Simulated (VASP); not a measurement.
Input of a VASP 6.6.1 run:

INCAR

```
PREC = Accurate
ENCUT = 520
EDIFF = 1E-8
ISMEAR = -1
SIGMA = 0.05
LREAL = False
LASPH = True
NELM = 100
ALGO = Normal
ISIF = 2
LWAVE = False
LCHARG = False
GGA = PE
LEFG = True
NBANDS = 15
```

KPOINTS

```
regular mesh
0
Gamma
  14 14 14
```

The input POSCAR:

```
MgF2
1.0
    0.0000000000      2.4996461345      2.4996461345
    2.4996461345      0.0000000000      2.4996461345
    2.4996461345      2.4996461345      0.0000000000
Mg F
1 2
Direct
    0.0000000000      0.0000000000      0.0000000000
    0.2500000000      0.2500000000      0.2500000000
    0.7500000000      0.7500000000      0.7500000000
```

Potentials or basis: VASP PAW PBE potentials, release 64 (Mg, F).

The run is started by

```bash
$ cat potpaw_PBE.64/Mg/POTCAR potpaw_PBE.64/F/POTCAR > POTCAR
$ mpirun -np 1 vasp_std > vasp.out
```

Predict the pressure.

-0.9 GPa.

Estimate the band gap on the k mesh.

6.14 eV, indirect (least direct gap 6.78 eV).

Electric field gradients, principal values (V/Å²):
```csv
atom,Vxx,Vyy,Vzz
1 Mg,0.000,0.000,0.000
2 F,0.004,0.004,-0.009
3 F,0.004,0.004,-0.009
```

A k mesh can miss the band edges. A hybrid or GW would open this gap; PBE tends to underestimate it.

Run time: the VASP run behind this (3 atoms in its input) took 22 s of wall time on one MPI rank of Intel Xeon 6975P-C (Granite Rapids). The host was shared, so the time is rough.
